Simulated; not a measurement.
CuO: equation of state with PBE

Crystal: CuO.

```
CELL_PARAMETERS angstrom
2.55255 0.00000 0.00000
0.00000 2.55255 0.00000
0.00000 0.00000 2.55255
ATOMIC_POSITIONS crystal
Cu 0.00000 0.00000 0.00000
O 0.50000 0.50000 0.50000
```

Measurements of this composition are mostly on another form, of space group No. 15.

```
Program             : unnamed code
Task                : equation of state
Functional          : PBE
Potentials or basis : built-in PAW
Cutoff              : 420 eV
Density cutoff      : 1680 eV
k mesh              : 10 × 10 × 10
Occupations         : fermi-dirac, width 0.05 eV
Spin                : no spin polarisation
```

```json
{
 "Equilibrium volume": "9.17 Å³/atom (rough: see the caveat)",
 "Bulk modulus": "167 GPa (rough)"
}
```

Energy against volume, from the lowest point:
```
volume (Å³/atom)  energy (meV/atom)
           7.817             135.02
           7.983              97.51
           8.149              66.93
           8.316              42.41
           8.482              23.57
           8.648               9.55
           8.815               0.00
```

All runs of the series together: 12 s on 2 threads of AMD EPYC (Zen 3), with other jobs on the host.

Caveat: the minimum lies near or beyond the end of the volumes run; the run has no spin polarisation.
